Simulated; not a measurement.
# Co₃Si₄Ni: stable or not

The structure comes from a generated guess, relaxed at this level; another structure or a mixture of phases may lie lower.

Computed with DFT PBE, scalar-relativistic, plane waves, PAW. Settings of the last relaxation (8-atom cell): 420 eV, 10×10×8 k points, Gaussian smearing of 0.10 eV, collinear spin.

```
Co Si Ni
1.0
     2.84115   -3.34924    0.00000
     2.84115    3.34924    0.00000
     0.00000    0.00000    4.77888
Co Si Ni
3 4 1
Direct
  0.00000 0.50000 0.33488
  0.50000 0.00000 0.33488
  0.00000 0.00000 0.66698
  0.00000 0.50000 0.84198
  0.50000 0.00000 0.84198
  0.00000 0.00000 0.15845
  0.50000 0.50000 0.16078
  0.50000 0.50000 0.66007
```

The zero of energy is the elements' standard structures at the same level; no fitted shifts are applied.

**Question.** These tests were run: energy against the elements; phonons at Γ. What do they show?

**Answer.**

| test | result |
| --- | --- |
| energy against the elements | −0.43 eV/atom |
| phonons at Γ | lowest optical mode 46 cm⁻¹ |

It fails none of these tests. Other phases of the system weren't compared here, so this isn't yet thermodynamic stability. Phonons away from Γ weren't computed.

Another magnetic order may lie lower. The run for the phonons used a 10×10×8 k mesh and Gaussian smearing of 0.20 eV. The cell carries site moments Co 0.4 (×2), -0.2 μB.

Wall-clock times, where recorded: PBE single point (8 atoms), 26 s; PBE cell relaxation (2 runs, 8 atoms), 2.2 to 7.6 min each; PBE phonon run, 53 min. They ran on 4 threads of Intel Xeon at 2.5 GHz (Skylake/Cascade Lake). The times give a sense of scale, and aren't a controlled comparison. The hosts were shared, so the times are rough. The program was a development build.
